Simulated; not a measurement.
The calculation used an electronic-structure code, DFT PBE, scalar-relativistic, plane waves, PAW. Settings: cutoff 420 eV, Γ-centred meshes spaced at most about 0.3 Å⁻¹ (2π included), Gaussian smearing. No spin polarisation.

These are static total energies at zero pressure.

Compare these two cells of SnGe₃Te₄, each relaxed at this level.

A.

```
CELL_PARAMETERS angstrom
2.14668 1.23939 14.70927
-2.14668 1.23939 14.70927
0.00000 -2.47878 14.70927
ATOMIC_POSITIONS crystal
Sn 0.99940 0.99940 0.99940
Ge 0.49950 0.49950 0.49950
Ge 0.75238 0.75238 0.75238
Ge 0.24671 0.24671 0.24671
Te 0.13295 0.13295 0.13295
Te 0.38587 0.38587 0.38587
Te 0.88021 0.88021 0.88021
Te 0.62698 0.62698 0.62698
```

B.

```
CELL_PARAMETERS angstrom
4.30472 2.48533 3.73375
-4.30472 2.48533 3.73375
0.00000 -4.97067 3.73375
ATOMIC_POSITIONS crystal
Sn 0.50867 0.50867 0.50867
Ge 0.98927 0.49024 0.98927
Ge 0.49024 0.98927 0.98927
Ge 0.98927 0.98927 0.49024
Te 0.52933 0.02072 0.52933
Te 0.02072 0.52933 0.52933
Te 0.02719 0.02719 0.02719
Te 0.52933 0.52933 0.02072
```

Problem. Which placement of the atoms is lower in energy, and by how much?

Solution. A is lower, by 8 meV/atom. The two share one framework of sites and differ in which element sits where. A has Sn and Ge ordered on rock salt sites, space group R3m (No. 160), 29.4 Å³/atom and a gap of 0.53 eV on its mesh; B has Sn and Ge ordered on rock salt sites, space group R3m (No. 160), 30.0 Å³/atom and a gap of 0.14 eV. Counting Te atoms around Ge and Sn (those within 1.25 times the shortest such distance or 1.15 times the sum of covalent radii, 1.27 where that leaves under three; a plus sign parts nearer from farther groups), A has Sn 3+3, Ge 3+3 and B has Sn 6, Ge 3+3. Both come from invented guesses.

These runs have no spin–orbit coupling, which can matter for Te. Kohn–Sham gaps at this level usually fall short of measured ones. The missing spin–orbit coupling can work the other way here.
